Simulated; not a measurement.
G0W0 run on ZrO2 (Fm-3m)

Level of theory: G0W0@PBE, full frequency by contour deformation, all-electron datasets in plane waves (scalar-relativistic, Gaussian nuclei).

The input was:

```yaml
crystal:
  lattice:
    - [0.0, 2.4704, 2.4704]
    - [2.4704, 0.0, 2.4704]
    - [2.4704, 2.4704, 0.0]
  atoms:
    - { symbol: Zr, position: [0.0, 0.0, 0.0] }
    - { symbol: O, position: [0.25, 0.25, 0.25] }
    - { symbol: O, position: [0.75, 0.75, 0.75] }
basis:
  precision: f64
  xc_grid: 2
kpoints:
  mp_grid: { grid: [4, 4, 4], shift: [0, 0, 0] }
hamiltonian:
  xc: pbe
  dispersion: none
  pseudopotentials: { kind: all_electron, nuclear_model: gaussian }
magnetization:
  spin_polarized: false
scf:
  lower_state_search: "off"
  max_iter: 200
  occupations: { method: fixed }
  convergence: { dr2_threshold: "1e-10 eV" }
output: {}
gw:
  n_empty_bands: 194
  ecut_chi: 200
  ecutfock_ratio: 1
  qp_bands: [v1, c1]
  screening: { model: contour_deformation }
```

Levels count from the highest filled Kohn-Sham level listed; ε_QP = ε_KS + Z(Σ − Vxc). VB is the top filled band, CB the lowest empty one. Points in brackets are given in fractions of the reciprocal vectors. The wave cutoff came out at 3300 eV.

```
              k  band  ε_KS (eV)  Σx − Vxc (eV)  Σc (eV)     Z  ε_QP (eV)
              Γ    VB      -0.56          -5.06     4.06  0.77      -1.33
              Γ    CB       3.60           6.46    -5.41  0.81       4.45
(0, -0.5, -0.5)    VB       0.00          -4.92     4.04  0.77      -0.68
```

The gap (from k = (0, -0.5, -0.5) to Γ) opens from 3.60 eV to 5.13 eV.

Electronic (ion-clamped) dielectric constant on this mesh, from the head of the inverse dielectric matrix: 5.5.

The cell is a model at fixed atoms and needn't be the relaxed known crystal. Spin-orbit coupling is left out. The mesh is coarse, so these are values at the stated settings, not converged ones. Band sums or response are cut, so the gap isn't at its basis limit. The gap is read on the mesh, and the crystal's band edges can lie off it. Meshes this coarse can overestimate the dielectric constant by a tenth and more.
